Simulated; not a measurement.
A relaxation of cell and atoms of CdTeO3 placed in the structure of KZnF3 (space group No. 221) with a PAW code, at the level PBEsol. It starts from a supercell of the PBEsol minimum, slightly strained and with each coordinate displaced at random by about 0.1 Å.

```yaml
crystal:
  lattice:
    - [4.2613538348, 0.0154556934, 0.0045219197]
    - [0.0309113869, 8.176220194, -0.0379382935]
    - [0.0045219197, -0.0189691468, 4.1366308942]
  atoms:
    - { symbol: Cd, position: [0.0132882778, -0.0122017344, 0.0156096888] }
    - { symbol: Te, position: [0.5100883299, 0.222504585, 0.4858465386] }
    - { symbol: O, position: [-0.0360539453, 0.2631488973, 0.4946995709] }
    - { symbol: O, position: [0.5019896107, 0.0063642394, 0.4959848769] }
    - { symbol: O, position: [0.497143668, 0.23671126, -0.0125993972] }
    - { symbol: Cd, position: [0.0508749751, 0.5065067295, 0.0111633084] }
    - { symbol: Te, position: [0.5005465119, 0.7663564016, 0.51645121] }
    - { symbol: O, position: [0.052259957, 0.7571868315, 0.5522940324] }
    - { symbol: O, position: [0.4932078363, 0.4749367534, 0.4574266579] }
    - { symbol: O, position: [0.4797914992, 0.7328492762, -0.0035143214] }
kpoints:
  mp_grid: { grid: [4, 2, 4] }
hamiltonian:
  xc: pbesol
scf:
  occupations: { method: fermi_dirac, width: 0.05 }
relax:
  f_tol: 0.01
  cell: {}
  max_steps: 120
```

Of the 75 recorded frames of the trajectory, 15 are shown, each with positions in Å and forces in eV/Å. The last, and any step after a large change of cell, is solved on a basis re-selected at its cell; pressure is positive in compression.

Step 1: energy 0.0 meV/atom from step 1, largest force component 8.274 eV/Å, pressure +3.16 GPa
```xyz
10
Lattice="4.2614 0.0155 0.0045 0.0309 8.1762 -0.0379 0.0045 -0.0190 4.1366" Properties=species:S:1:pos:R:3:forces:R:3 pbc="T T T"
Cd    0.0563   -0.0999    0.0651    0.0494    0.0267   -0.1603
Te    2.1827    1.8179    2.0036    0.4984    8.2743    0.0537
O    -0.1433    2.1416    2.0362    0.1745   -0.7332   -0.1017
O     2.1416    0.0504    2.0537   -0.1628   -4.4704    0.0209
O     2.1258    1.9433   -0.0589   -0.3577   -0.5629   -0.0847
Cd    0.2325    4.1419    0.0272    0.5262   -0.2419    0.2605
Te    2.1590    6.2638    2.1096    0.1897   -3.7261    0.1323
O     0.2486    6.1813    2.2561   -0.1887    0.3041   -0.2125
O     2.1185    3.8821    1.8764   -0.6515    1.0198    0.0105
O     2.0672    5.9994   -0.0402   -0.0775    0.1095    0.0813
```

Step 2: energy -130.1 meV/atom from step 1, largest force component 1.599 eV/Å, pressure +3.06 GPa
```xyz
10
Lattice="4.2890 -0.0259 0.0568 -0.0483 8.0384 0.0528 0.0553 0.0270 4.1333" Properties=species:S:1:pos:R:3:forces:R:3 pbc="T T T"
Cd    0.0755   -0.0888   -0.0129    0.2099   -0.0748   -0.0604
Te    2.2137    1.9432    2.0664    0.5361    1.5989    0.1780
O    -0.1070    2.0940    2.0345   -0.4130    0.0971   -0.2416
O     2.1758    0.0466    2.0756   -0.0129   -1.3975    0.0096
O     2.0601    1.8991   -0.0014   -0.3109    0.2341   -0.0463
Cd    0.3415    3.9537    0.1422    0.5118   -0.0290    0.1802
Te    2.1334    6.0426    2.2122    0.2155   -0.9900   -0.0621
O     0.2049    6.0937    2.2972   -0.1739    0.2236    0.0546
O     2.0102    3.9742    1.9512   -0.2864    0.3253    0.2115
O     2.0053    5.8306    0.0728   -0.2759    0.0122   -0.2235
```

Step 3: energy -168.9 meV/atom from step 1, largest force component 0.892 eV/Å, pressure +1.62 GPa
```xyz
10
Lattice="4.3365 -0.0291 0.0888 -0.0548 8.1401 0.0255 0.0864 0.0129 4.1553" Properties=species:S:1:pos:R:3:forces:R:3 pbc="T T T"
Cd    0.2212   -0.1333   -0.0393    0.3660   -0.1972   -0.0312
Te    2.2200    1.9936    2.1047    0.8923   -0.3967    0.1159
O    -0.1520    2.1414    1.9851   -0.5059    0.1981   -0.2704
O     2.2055    0.0136    2.0919   -0.1147   -0.1884    0.0710
O     2.0001    1.9687    0.0199   -0.4583    0.2613   -0.1219
Cd    0.5346    3.9749    0.2001    0.2009   -0.2014   -0.0509
Te    2.1481    6.0527    2.1965    0.2730    0.3753    0.0699
O     0.2040    6.1864    2.2818    0.1154    0.3191    0.0425
O     1.9775    4.0545    2.0154   -0.3050   -0.1385    0.2840
O     1.9681    5.8860    0.0379   -0.4634   -0.0316   -0.1089
```

Step 4: energy -203.7 meV/atom from step 1, largest force component 0.964 eV/Å, pressure -0.02 GPa
```xyz
10
Lattice="4.3617 -0.0368 0.1267 -0.0702 8.2893 -0.0063 0.1234 -0.0036 4.1709" Properties=species:S:1:pos:R:3:forces:R:3 pbc="T T T"
Cd    0.4061   -0.2215   -0.0456    0.3753   -0.2593    0.0631
Te    2.2433    2.0191    2.1244    0.9638   -0.7015    0.0520
O    -0.1801    2.2143    1.9062   -0.6108    0.2288   -0.2138
O     2.2279   -0.0109    2.1245   -0.1785    0.3163    0.0946
O     1.9209    2.0480    0.0252   -0.2357    0.0022   -0.2358
Cd    0.6315    3.9823    0.2046    0.0531   -0.1402   -0.0749
Te    2.1635    6.1451    2.1995    0.1005    0.2055   -0.0115
O     0.2192    6.3647    2.2775    0.2448    0.3280   -0.0052
O     1.9438    4.1203    2.0929   -0.3139    0.0033    0.2642
O     1.8785    5.9941    0.0226   -0.3985    0.0168    0.0673
```

Step 5: energy -232.7 meV/atom from step 1, largest force component 0.721 eV/Å, pressure +0.89 GPa
```xyz
10
Lattice="4.3840 -0.0645 0.1655 -0.1237 8.3597 0.0065 0.1612 0.0026 4.1739" Properties=species:S:1:pos:R:3:forces:R:3 pbc="T T T"
Cd    0.5810   -0.3360   -0.0065    0.1636   -0.0027    0.2355
Te    2.2808    2.0215    2.1309    0.6211   -0.7214    0.0896
O    -0.2072    2.3009    1.8290   -0.5356    0.2959   -0.2116
O     2.2420   -0.0219    2.1560   -0.0842    0.5080    0.0589
O     1.8635    2.0577    0.0184    0.1078   -0.3344   -0.2659
Cd    0.6646    3.9557    0.2165   -0.1183   -0.0446    0.0143
Te    2.1529    6.1861    2.2355    0.0535   -0.1470   -0.1750
O     0.2167    6.5089    2.2946    0.3566    0.2657   -0.0467
O     1.8761    4.1508    2.1824   -0.3911    0.2488    0.1866
O     1.7549    6.0441    0.0535   -0.1734   -0.0683    0.1142
```

Step 6: energy -265.4 meV/atom from step 1, largest force component 0.891 eV/Å, pressure +0.32 GPa
```xyz
10
Lattice="4.4621 -0.1168 0.2223 -0.2244 8.4490 0.0558 0.2165 0.0271 4.1799" Properties=species:S:1:pos:R:3:forces:R:3 pbc="T T T"
Cd    0.7716   -0.4152    0.1037   -0.0460    0.4405    0.2550
Te    2.3459    2.0115    2.1467   -0.4326   -0.7518    0.2512
O    -0.2837    2.4522    1.7271    0.1221    0.1725   -0.1018
O     2.3050   -0.0301    2.1996    0.3335    0.7208   -0.0180
O     1.8467    1.9909    0.0122    0.1822   -0.5175   -0.3932
Cd    0.6515    3.9184    0.2608    0.0100   -0.0262    0.0014
Te    2.1619    6.2276    2.2965   -0.4802   -0.5371    0.0199
O     0.2414    6.7004    2.3356    0.3462    0.0084   -0.1734
O     1.7668    4.1952    2.3041   -0.2913    0.8914    0.1488
O     1.6261    6.0833    0.1106    0.2558   -0.4007    0.0100
```

Step 7: energy -296.4 meV/atom from step 1, largest force component 1.424 eV/Å, pressure +0.75 GPa
```xyz
10
Lattice="4.5447 -0.1752 0.2949 -0.3368 8.4718 0.1563 0.2872 0.0775 4.1751" Properties=species:S:1:pos:R:3:forces:R:3 pbc="T T T"
Cd    0.9486   -0.3564    0.2378   -0.0120   -0.2354    0.1149
Te    2.3753    1.9952    2.1688   -0.6745   -1.1760    0.3801
O    -0.3770    2.5735    1.6437    0.1987   -0.2967    0.3874
O     2.4324   -0.0136    2.2428    0.6812    1.4237   -0.1295
O     1.8150    1.8324    0.0068    0.1511   -0.5340   -0.3693
Cd    0.6711    3.8202    0.3260    0.0053    0.7750   -0.2251
Te    2.1597    6.2131    2.4072   -1.1993   -0.2701    0.3026
O     0.2618    6.8350    2.4053    0.4512   -0.1629   -0.1532
O     1.6273    4.2851    2.4394    0.0655    0.4919   -0.0355
O     1.5401    6.0131    0.2250    0.3327   -0.0154   -0.2726
```

Step 68: energy -566.5 meV/atom from step 1, largest force component 0.005 eV/Å, pressure -0.01 GPa
```xyz
10
Lattice="6.0156 -0.0013 1.3295 0.0019 7.5289 0.0029 1.2926 -0.0016 4.1645" Properties=species:S:1:pos:R:3:forces:R:3 pbc="T T T"
Cd    1.0369   -0.4370    0.7782    0.0020   -0.0012   -0.0009
Te    3.9662    1.4702    2.5298   -0.0042   -0.0018    0.0051
O    -0.9135    2.9488    1.5399    0.0015    0.0016   -0.0022
O     5.1009   -0.0084    2.8676    0.0008   -0.0004   -0.0024
O     1.9003    1.4711    0.1029    0.0008    0.0005    0.0007
Cd    1.0381    3.3791    0.7799    0.0022    0.0010   -0.0009
Te    3.4662    5.2346    2.4940   -0.0016    0.0015   -0.0021
O     2.2332    6.6911    2.6379    0.0004    0.0001    0.0006
O     2.2326    3.7784    2.6369   -0.0002   -0.0010    0.0005
O     2.2684    5.2355    0.2658   -0.0017   -0.0004    0.0015
```

Step 69: energy -567.7 meV/atom from step 1, largest force component 0.004 eV/Å, pressure +0.04 GPa
```xyz
10
Lattice="6.0156 -0.0013 1.3295 0.0019 7.5289 0.0029 1.2926 -0.0016 4.1645" Properties=species:S:1:pos:R:3:forces:R:3 pbc="T T T"
Cd    1.0369   -0.4370    0.7782    0.0019   -0.0011   -0.0015
Te    3.9662    1.4702    2.5298   -0.0024   -0.0018    0.0043
O    -0.9135    2.9488    1.5399    0.0021    0.0012   -0.0020
O     5.1009   -0.0084    2.8676    0.0014    0.0000   -0.0022
O     1.9003    1.4711    0.1029    0.0000    0.0006    0.0021
Cd    1.0381    3.3791    0.7799    0.0021    0.0010   -0.0015
Te    3.4662    5.2346    2.4940   -0.0020    0.0015   -0.0029
O     2.2332    6.6911    2.6379    0.0001   -0.0004    0.0017
O     2.2326    3.7784    2.6369   -0.0005   -0.0005    0.0016
O     2.2684    5.2355    0.2658   -0.0027   -0.0004    0.0004
```

Step 70: energy -567.8 meV/atom from step 1, largest force component 0.011 eV/Å, pressure +0.02 GPa
```xyz
10
Lattice="6.0573 -0.0017 1.3584 0.0013 7.5347 0.0030 1.3207 -0.0017 4.1491" Properties=species:S:1:pos:R:3:forces:R:3 pbc="T T T"
Cd    1.0493   -0.4365    0.7924    0.0007   -0.0010   -0.0003
Te    4.0114    1.4709    2.5352    0.0106    0.0026    0.0085
O    -0.9141    2.9518    1.5200   -0.0066   -0.0031   -0.0001
O     5.1421   -0.0095    2.8769   -0.0055    0.0015    0.0004
O     1.9136    1.4721    0.1217   -0.0029   -0.0008   -0.0058
Cd    1.0504    3.3807    0.7939    0.0000    0.0010   -0.0002
Te    3.4900    5.2387    2.4860   -0.0010   -0.0029    0.0015
O     2.2612    6.6974    2.6387   -0.0004   -0.0012   -0.0008
O     2.2612    3.7797    2.6375    0.0007    0.0029   -0.0011
O     2.2741    5.2394    0.2732    0.0044    0.0011   -0.0023
```

Step 71: energy -567.8 meV/atom from step 1, largest force component 0.013 eV/Å, pressure +0.01 GPa
```xyz
10
Lattice="6.0634 -0.0013 1.3630 0.0019 7.5360 0.0030 1.3252 -0.0017 4.1489" Properties=species:S:1:pos:R:3:forces:R:3 pbc="T T T"
Cd    1.0512   -0.4372    0.7937    0.0019   -0.0010    0.0002
Te    4.0211    1.4716    2.5384   -0.0108   -0.0057   -0.0132
O    -0.9130    2.9524    1.5218    0.0069    0.0077    0.0022
O     5.1494   -0.0091    2.8830    0.0047   -0.0039    0.0013
O     1.9114    1.4725    0.1211   -0.0022    0.0013    0.0089
Cd    1.0521    3.3821    0.7955    0.0027    0.0006    0.0003
Te    3.4939    5.2391    2.4859    0.0037    0.0053   -0.0021
O     2.2659    6.6980    2.6391   -0.0008    0.0013   -0.0005
O     2.2650    3.7811    2.6381   -0.0026   -0.0043   -0.0002
O     2.2767    5.2403    0.2727   -0.0035   -0.0013    0.0029
```

Step 72: energy -567.8 meV/atom from step 1, largest force component 0.008 eV/Å, pressure -0.01 GPa
```xyz
10
Lattice="6.0631 -0.0016 1.3628 0.0014 7.5382 0.0030 1.3250 -0.0017 4.1477" Properties=species:S:1:pos:R:3:forces:R:3 pbc="T T T"
Cd    1.0513   -0.4372    0.7938   -0.0005    0.0002    0.0001
Te    4.0199    1.4717    2.5370    0.0063    0.0030    0.0078
O    -0.9132    2.9531    1.5206   -0.0052   -0.0053   -0.0016
O     5.1489   -0.0091    2.8819   -0.0031    0.0026   -0.0007
O     1.9113    1.4728    0.1219    0.0022   -0.0009   -0.0054
Cd    1.0523    3.3827    0.7954   -0.0013   -0.0001    0.0000
Te    3.4937    5.2410    2.4850   -0.0045   -0.0029    0.0020
O     2.2656    6.6999    2.6384    0.0009   -0.0008   -0.0005
O     2.2653    3.7819    2.6373    0.0027    0.0029   -0.0006
O     2.2753    5.2418    0.2734    0.0025    0.0012   -0.0013
```

Step 73: energy -568.0 meV/atom from step 1, largest force component 0.007 eV/Å, pressure 0.00 GPa
```xyz
10
Lattice="6.0631 -0.0016 1.3628 0.0014 7.5382 0.0030 1.3250 -0.0017 4.1477" Properties=species:S:1:pos:R:3:forces:R:3 pbc="T T T"
Cd    1.0513   -0.4372    0.7938   -0.0006    0.0002   -0.0001
Te    4.0199    1.4717    2.5370    0.0069    0.0030    0.0075
O    -0.9132    2.9531    1.5206   -0.0050   -0.0055   -0.0015
O     5.1489   -0.0091    2.8819   -0.0030    0.0028   -0.0006
O     1.9113    1.4728    0.1219    0.0019   -0.0009   -0.0050
Cd    1.0523    3.3827    0.7954   -0.0013    0.0000   -0.0002
Te    3.4937    5.2410    2.4850   -0.0048   -0.0029    0.0017
O     2.2656    6.6999    2.6384    0.0010   -0.0010    0.0000
O     2.2653    3.7819    2.6373    0.0027    0.0031   -0.0001
O     2.2753    5.2418    0.2734    0.0021    0.0012   -0.0017
```

Step 74: energy -568.0 meV/atom from step 1, largest force component 0.003 eV/Å, pressure 0.00 GPa
```xyz
10
Lattice="6.0738 -0.0016 1.3707 0.0014 7.5445 0.0030 1.3327 -0.0018 4.1419" Properties=species:S:1:pos:R:3:forces:R:3 pbc="T T T"
Cd    1.0549   -0.4373    0.7969   -0.0017   -0.0004    0.0004
Te    4.0341    1.4728    2.5377    0.0028    0.0000   -0.0013
O    -0.9126    2.9548    1.5170    0.0004   -0.0008   -0.0004
O     5.1606   -0.0084    2.8865    0.0003    0.0009   -0.0004
O     1.9118    1.4741    0.1253   -0.0010   -0.0001    0.0015
Cd    1.0557    3.3852    0.7984   -0.0019    0.0004    0.0004
Te    3.4991    5.2452    2.4810    0.0029    0.0000   -0.0002
O     2.2730    6.7049    2.6375   -0.0004    0.0000   -0.0010
O     2.2725    3.7857    2.6363   -0.0004    0.0000   -0.0010
O     2.2773    5.2462    0.2750   -0.0009    0.0000    0.0021
```

Step 75: energy -568.0 meV/atom from step 1, largest force component 0.003 eV/Å, pressure 0.00 GPa
```xyz
10
Lattice="6.0738 -0.0016 1.3707 0.0014 7.5445 0.0030 1.3327 -0.0018 4.1419" Properties=species:S:1:pos:R:3:forces:R:3 pbc="T T T"
Cd    1.0549   -0.4373    0.7969   -0.0017   -0.0004    0.0004
Te    4.0341    1.4728    2.5377    0.0030    0.0001   -0.0014
O    -0.9126    2.9548    1.5170    0.0003   -0.0009   -0.0004
O     5.1606   -0.0084    2.8865    0.0003    0.0009   -0.0004
O     1.9118    1.4741    0.1253   -0.0011   -0.0001    0.0016
Cd    1.0557    3.3852    0.7984   -0.0019    0.0004    0.0004
Te    3.4991    5.2452    2.4810    0.0029    0.0000   -0.0003
O     2.2730    6.7049    2.6375   -0.0004   -0.0001   -0.0009
O     2.2725    3.7857    2.6363   -0.0004    0.0001   -0.0009
O     2.2773    5.2462    0.2750   -0.0009    0.0000    0.0021
```

The walk took 68 steps and changed the volume by +22.1 %. The last SCF, on a fresh basis, lies 568 meV an atom below the first. Final cell: it is monoclinic, Pm (No. 6); conventional cell a = 4.351 Å, b = 7.544 Å, c = 5.492 Å, β = 102.5°, 17.60 Å³ an atom. Cd is surrounded by 5 O at 2.14–2.34 Å; Te is surrounded by 3 O at 1.89–1.90 Å; O is surrounded by 1 Te at 1.89 Å and 1 Cd at 2.14 Å; O is surrounded by 1 Te at 1.90 Å and 2 Cd at 2.20 Å; Te is surrounded by 3 O at 1.91–1.94 Å; O is surrounded by 1 Te at 1.91 Å and 2 Cd at 2.24–2.34 Å; O is surrounded by 1 Te at 1.94 Å and 2 Cd at 2.29 Å.

Command: `dft run input.yaml --threads 2 --pin off --max-ram 2211MiB --backend cpu --events-out ev --progress --plain --runs-dir out`.

Question: What wall time did it need on 2 threads of AMD EPYC (Zen 3), on a shared host, load about 0.9 per core, and how much host memory at the peak?

Answer: About 16 min, with a peak of 0.57 GiB.

Simulation only: spin-unpolarised, and no claim that this is the phase found in nature.
